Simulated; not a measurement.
The system is NbTe2.

```
Nb Te
1.0
     4.06290    0.00000    0.00000
    -2.03145    3.51857    0.00000
     0.00000    0.00000    6.55430
Nb Te
1 2
Cartesian
  0.0000 0.0000 0.0000
  0.0000 2.3457 1.6517
  2.0314 1.1729 4.9026
```

Measurements of this composition are mostly on another form, of space group No. 12.

Base run:

```yaml
Program: an electronic-structure code
Functional: PBEsol
Potentials_or_basis: built-in PAW
Cutoff: 420 eV
Density_cutoff: 1680 eV
k_mesh: 5 × 5 × 3
Occupations: gaussian, width 0.05 eV
Spin: collinear spin, ferromagnetic start
Starting_moments: "[0.5, 0.0, 0.0] μB"
```

Its results: band gap on the k mesh none (metal or under the smearing width); pressure -6.6 GPa; net moment 0.00 μB per cell; largest force 0.036 eV/Å.

**Question.** The run is repeated on the same cell with these changes: hubbard terms from none to Nb d U = 8 eV; hubbard projectors from none to ortho-atomic (the default). What comes out?

**Answer.** Band gap on the k mesh none (metal or under the smearing width); pressure 2.8 GPa; net moment 1.72 μB per cell; site moments Nb +1.82; Te -0.22 μB; largest force 0.646 eV/Å.

Caveats: this functional lacks dispersion, which binds the layers, so the pressure and a relaxed spacing across them are unreliable; the PAW data sets come from PBE, with cores solved anew for the run's functional, which leaves a small shift of forces and pressure; the magnetic or orbital state may not be the lowest (some runs); the U is typed as a test and isn't derived for this compound (some runs).

Not every run made on this cell is shown here.

Wall times with 3 atoms in the input: PBEsol single point, 2.5 s; PBEsol+U single point, 22 s. They ran on 2 threads of Arm Neoverse V2. Launch command: `dft run input.yaml --threads 2 --pin off --max-ram 5632MiB --backend cpu --events-out ev --progress --plain --runs-dir out`. The times give a sense of scale, and aren't a controlled comparison. The hosts were shared, so the times are rough. The program was a development build.
